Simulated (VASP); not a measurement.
# PtS2 in VASP: single point with PBE+D3(BJ)

Aim: the single point of PtS2 with PBE+D3(BJ).

All numbers are computed with VASP 6.6.1; they aren't measurements. Logs are shortened: lines on timing, memory, paths and dates and some standing lists are left out, and cuts for length are marked.

### 1 The structure

The cell holds a slab with vacuum, 6 atoms: a = 3.428 Å, b = 3.428 Å, c = 23.170 Å, α = 90.00°, β = 90.00°, γ = 120.00°.

The cell was built by a generator and needn't be a form met in nature.

### 2 Single point, PBE+D3(BJ)

Input file INCAR:

```
SYSTEM = PtS2
PREC = Accurate
ENCUT = 520
EDIFF = 1E-6
ISMEAR = 0
SIGMA = 0.1
LREAL = .False.
LASPH = .True.
NELM = 100
ALGO = Fast
ISIF = 2
LWAVE = .False.
LCHARG = .False.
LDIPOL = .True.
IDIPOL = 3
DIPOL = 0.5 0.5 0.380
GGA = PE
IVDW = 12
NBANDS = 31
```

Input file KPOINTS:

```
Automatic mesh
0
Gamma
  12 12 1
  0 0 0
```

Input file POSCAR:

```
PtS2
1.0
    3.4282869062      0.0000000000      0.0000000000
   -1.7141434531      2.9689835522      0.0000000000
    0.0000000000      0.0000000000     23.1700237591
Pt S
2 4
Direct
    0.0000000000      0.0000000000      0.2579861615
    0.6666666667      1.3333333333      0.5026029470
    0.3333333333      0.6666666667      0.3165328843
    0.3333333333      0.6666666667      0.1942164603
    0.3333333333      0.6666666667      0.5663650133
    0.3333333333      0.6666666667      0.4440506213
```

Potentials or basis: VASP PAW PBE potentials, release 64 (Pt, S).

The run is started by

```bash
> cat potpaw_PBE.64/Pt/POTCAR potpaw_PBE.64/S/POTCAR > POTCAR
> mpirun -np 1 vasp_std > vasp.out
```

OUTCAR:

```text
SYSTEM = PtS2
   PREC = Accurate
   ENCUT = 520
   EDIFF = 1E-6
   ISMEAR = 0
   LREAL = .False.
   LASPH = .True.
   NELM = 100
   ISIF = 2
   GGA = PE
   IVDW = 12
 IVDW          = 12

 ion  position               nearest neighbor table
   1  0.000  0.000  0.258-   3 2.40   3 2.40   3 2.40   4 2.47   4 2.47   4 2.47
   2  0.667  0.333  0.503-   6 2.40   6 2.40   6 2.40   5 2.47   5 2.47   5 2.47
   3  0.333  0.667  0.317-   1 2.40   1 2.40   1 2.40
   4  0.333  0.667  0.194-   1 2.47   1 2.47   1 2.47
   5  0.333  0.667  0.566-   2 2.47   2 2.47   2 2.47
   6  0.333  0.667  0.444-   2 2.40   2 2.40   2 2.40

  LATTYP: Found a hexagonal cell.
 ALAT       =     3.4282869062
 C/A-ratio  =     6.7584844539

  Lattice vectors:

 A1 = (   3.4282869062,   0.0000000000,   0.0000000000)
 A2 = (  -1.7141434531,   2.9689835522,   0.0000000000)
 A3 = (   0.0000000000,   0.0000000000,  23.1700237591)

Analysis of symmetry for initial positions (statically):
=====================================================================
 Subroutine PRICEL returns:
 Original cell was already a primitive cell.

 Routine SETGRP: Setting up the symmetry group for a
 hexagonal supercell.

 Subroutine GETGRP returns: Found 12 space group operations
 (whereof  6 operations were pure point group operations)
 out of a pool of 24 trial point group operations.

The static configuration has the point symmetry C_3v.
 The point group associated with its full space group is D_3d.

Analysis of symmetry for dynamics (positions and initial velocities):
=====================================================================
 Subroutine PRICEL returns:
 Original cell was already a primitive cell.

 Routine SETGRP: Setting up the symmetry group for a
 hexagonal supercell.

 Subroutine GETGRP returns: Found 12 space group operations
 (whereof  6 operations were pure point group operations)
 out of a pool of 24 trial point group operations.

The dynamic configuration has the point symmetry C_3v.
 The point group associated with its full space group is D_3d.

 Subroutine INISYM returns: Found 12 space group operations
 (whereof  6 operations are pure point group operations),
 and found     1 'primitive' translations

----------------------------------------------------------------------------------------

                                     Primitive cell

  volume of cell :     235.8367

  direct lattice vectors                    reciprocal lattice vectors
     3.428286906  0.000000000  0.000000000     0.291690873  0.168407804  0.000000000
    -1.714143453  2.968983552  0.000000000     0.000000000  0.336815608  0.000000000
     0.000000000  0.000000000 23.170023759     0.000000000  0.000000000  0.043159213

  length of vectors
     3.428286906  3.428286906 23.170023759     0.336815608  0.336815608  0.043159213

  position of ions in fractional coordinates (direct lattice)
     0.000000000  0.000000000  0.257986161
     0.666666667  0.333333333  0.502602947
     0.333333333  0.666666667  0.316532884
     0.333333333  0.666666667  0.194216460
     0.333333333  0.666666667  0.566365013
     0.333333333  0.666666667  0.444050621

  ion indices of the primitive-cell ions
   primitive index   ion index
                 1           1
                 2           2
                 3           3
                 4           4
                 5           5
                 6           6

----------------------------------------------------------------------------------------

 KPOINTS: Automatic mesh

Automatic generation of k-mesh.
 Grid dimensions read from file:
 generate k-points for:   12   12    1

 Generating k-lattice:

  Cartesian coordinates                     Fractional coordinates (reciprocal lattice)
     0.024307573  0.014033984  0.000000000     0.083333333  0.000000000  0.000000000
     0.000000000  0.028067967  0.000000000     0.000000000  0.083333333  0.000000000
     0.000000000  0.000000000  0.043159213     0.000000000  0.000000000  1.000000000

  Length of vectors
     0.028067967  0.028067967  0.043159213

  Shift w.r.t. Gamma in fractional coordinates (k-lattice)
     0.000000000  0.000000000  0.000000000

 Subroutine IBZKPT returns following result:
 ===========================================

 Found     19 irreducible k-points:

 Following reciprocal coordinates:
            Coordinates               Weight
  0.000000  0.000000  0.000000      1.000000
  0.083333 -0.000000  0.000000      6.000000
  0.166667  0.000000  0.000000      6.000000
  0.250000  0.000000  0.000000      6.000000
  0.333333  0.000000  0.000000      6.000000
  0.416667 -0.000000  0.000000      6.000000
[... 11 lines left out ...]
  0.333333  0.250000  0.000000     12.000000
  0.333333  0.333333  0.000000      2.000000
   k-points           NKPTS =     19   k-points in BZ     NKDIM =     19   number of bands    NBANDS=     31
   number of dos      NEDOS =    301   number of ions     NIONS =      6
   total plane-waves  NPLWV = 141120
   dimension x,y,z NGX =    28 NGY =   28 NGZ =  180
   dimension x,y,z NGXF=    56 NGYF=   56 NGZF=  360
   ions per type =               2   4
   NGX,Y,Z   is equivalent  to a cutoff of  13.58, 13.58, 12.92 a.u.
   NGXF,Y,Z  is equivalent  to a cutoff of  27.16, 27.16, 25.83 a.u.
 SYSTEM =  PtS2
   PREC   = accura    normal or accurate (medium, high low for compatibility)
   ISTART =      0    job   : 0-new  1-cont  2-samecut
   ICHARG =      2    charge: 1-file 2-atom 10-const
   ISPIN  =      1    spin polarized calculation?
   LNONCOLLINEAR =      F non collinear calculations
   LSORBIT =      F    spin-orbit coupling
   LASPH  =      T    aspherical Exc in radial PAW
   ENCUT  =  520.0 eV  38.22 Ry    6.18 a.u.   6.37  6.37 43.08*2*pi/ulx,y,z
   NELM   =    100;   NELMIN=  2; NELMDL= -5     # of ELM steps
   EDIFF  = 0.1E-05   stopping-criterion for ELM
   LREAL  =      F    real-space projection
   EDIFFG = 0.1E-04   stopping-criterion for IOM
   NSW    =      0    number of steps for IOM
   IBRION =     -1    ionic relax: 0-MD 1-quasi-New 2-CG
   NFREE  =      0    steps in history (QN), initial steepest desc. (CG)
   ISIF   =      2    stress and relaxation
   ISYM   =      2    0-nonsym 1-usesym 2-fastsym
   POTIM  = 0.5000    time-step for ionic-motion
   TEBEG  =    0.0;   TEEND  =   0.0 temperature during run
   PSTRESS=    0.0 pullay stress
   NELECT =      44.0000    total number of electrons
   NUPDOWN=      -1.0000    fix difference up-down
   EMIN   =  10.00;   EMAX   =-10.00  energy-range for DOS
   EFERMI =   0.00;   METHOD = LEGACY
   ISMEAR =     0;   SIGMA  =   0.10  broadening in eV -4-tet -1-fermi 0-gaus
   EFERMI_NEDOS =   21; number of points for ismear=-14 and -15
   IALGO  =     68    algorithm
   IMIX   =      4    mixing-type and parameters
     AMIX     =   0.40;   BMIX     =  1.00
     AMIX_MAG =   1.60;   BMIX_MAG =  1.00
  volume/ion in A,a.u.               =      39.31       265.25
  Fermi-wavevector in a.u.,A,eV,Ry     =   0.935453  1.767750 11.906078  0.875072
  Thomas-Fermi vector in A             =   2.062362
   LORBIT       =      0    0 simple, 1 ext, 2 COOP (PROOUT), +10 PAW based schemes
   GGA     = PE    functional components
   LHFCALC =     F    Hartree Fock is set to
   AEXX    =    0.0000 exact exchange contribution
   IVDW    =    12    specifies the selected vdW correction
   LEPSILON=     F    determine dielectric tensor
   LRPA    =     F    only Hartree local field effects (RPA)
 non-spin polarized calculation
 RMM-DIIS sequential band-by-band and
 Gauss-broadening in eV      SIGMA  =   0.10
  energy-cutoff  :      520.00
  volume of cell :      235.84
 maximum number of plane-waves:      6389
 NGX is ok and might be reduce to    28
   NGX = 13   NGY = 13   NGZ = 87

 dipolmoment           0.000000      0.000000     -0.000615 electrons x Angstroem

 number of electron      43.9999997 magnetization

 dipolmoment           0.000000      0.000000      0.002082 electrons x Angstroem

 Free energy of the ion-electron system (eV)
  ---------------------------------------------------
  ext. energy  EPLUGINS =         0.00000000
  ---------------------------------------------------
  free energy    TOTEN  =       -27.34547075 eV

  energy without entropy =      -27.33081982  energy(sigma->0) =      -27.33814528

 E-fermi :   0.3970     XC(G=0):  -5.5838

 val. band max:        0.3912634435   @ k =   0.0833   0.0833   0.0000
 cond. band min:       0.4267498075   @ k =   0.0833  -0.0000   0.0000
 fundamental gap:      0.0354863640
 Fermi energy:         0.3969813449

 k-point     1 :       0.0000    0.0000    0.0000
  band No.  band energies     occupation
      1     -15.0092      2.00000
      2     -14.7981      2.00000
      3     -13.0622      2.00000
      4     -12.8049      2.00000
      5      -6.8391      2.00000
      6      -6.0857      2.00000
[... 23 lines left out ...]
     30       5.4583      0.00000
     31       6.4896      0.00000

 k-point     2 :       0.0833   -0.0000    0.0000
  band No.  band energies     occupation
      1     -14.9350      2.00000
      2     -14.7220      2.00000
      3     -13.0294      2.00000
      4     -12.7779      2.00000
      5      -6.7592      2.00000
      6      -6.0091      2.00000
[... 23 lines left out ...]
     30       5.5749      0.00000
     31       6.6433      0.00000

 k-point     3 :       0.1667    0.0000    0.0000
  band No.  band energies     occupation
      1     -14.7249      2.00000
      2     -14.5062      2.00000
      3     -12.9367      2.00000
      4     -12.7020      2.00000
      5      -6.5529      2.00000
      6      -5.8576      2.00000
[... 533 lines left out ...]
     30       6.6762      0.00000
     31       8.5394      0.00000

 k-point    19 :       0.3333    0.3333    0.0000
  band No.  band energies     occupation
      1     -13.5374      2.00000
      2     -13.2777      2.00000
      3     -12.3826      2.00000
      4     -12.2550      2.00000
      5      -6.3440      2.00000
      6      -6.3304      2.00000
[... 23 lines left out ...]
     30       6.0263      0.00000
     31       8.9917      0.00000

------------------------ aborting loop because EDIFF is reached ----------------------------------------

 vacuum level on the upper side and lower side of the slab       (xc-potential included)         0.007        -0.029

 Edisp (eV)   -2.02060

 E8    (eV) :    -0.8344

  FORCE on cell =-STRESS in cart. coord.  units (eV):
  Direction    XX          YY          ZZ          XY          YZ          ZX
  --------------------------------------------------------------------------------------
  -------------------------------------------------------------------------------------
  Total       0.32188     0.32188    -0.27321     0.00000     0.00000     0.00000
  in kB       2.18670     2.18670    -1.85607     0.00000     0.00000     0.00000
  external pressure =        0.84 kB  Pullay stress =        0.00 kB

 VOLUME and BASIS-vectors are now :
 -----------------------------------------------------------------------------
  energy-cutoff  :      520.00
  volume of cell :      235.84
      direct lattice vectors                 reciprocal lattice vectors
     3.428286906  0.000000000  0.000000000     0.291690873  0.168407804  0.000000000
    -1.714143453  2.968983552  0.000000000     0.000000000  0.336815608  0.000000000
     0.000000000  0.000000000 23.170023759     0.000000000  0.000000000  0.043159213

 POSITION                                       TOTAL-FORCE (eV/Angst)
 -----------------------------------------------------------------------------------
      0.00000      0.00000      5.97755         0.000000     -0.000000     -0.003715
      1.71414      0.98966     11.64532        -0.000000      0.000000      0.003715
     -0.00000      1.97932      7.33407         0.000000      0.000000     -0.046607
     -0.00000      1.97932      4.50000         0.000000     -0.000000      0.042267
     -0.00000      1.97932     13.12269        -0.000000     -0.000000     -0.042267
     -0.00000      1.97932     10.28866        -0.000000     -0.000000      0.046607
 -----------------------------------------------------------------------------------
    total drift:                                0.000001     -0.000000      0.289496

  FREE ENERGIE OF THE ION-ELECTRON SYSTEM (eV)
  ---------------------------------------------------
  free  energy   TOTEN  =       -29.3660692570 eV

  energy  without entropy=      -29.3514183190  energy(sigma->0) =      -29.35874379

 vacuum level on the upper side and lower side of the slab         5.786         5.748
```

Wall time 3.8 min (1 thread of Intel Xeon Platinum 8375C at 2.90GHz (Ice Lake), shared host); peak memory 0.42 GiB.

Results:

```yaml
Free_energy: -29.3661 eV
Largest_force: 0.047 eV/Å
Band_gap_on_the_k_mesh: none (metal or under the smearing width)
Dispersion_energy_per_atom: -0.337 eV
```

Forces in eV/Å, atoms in the order of the input:
```
Pt   0.000  0.000 -0.004
Pt   0.000  0.000  0.004
S    0.000  0.000 -0.047
S    0.000  0.000  0.042
S    0.000  0.000 -0.042
S    0.000  0.000  0.047
```

The run has no spin-orbit coupling, so splittings on Pt are missing.
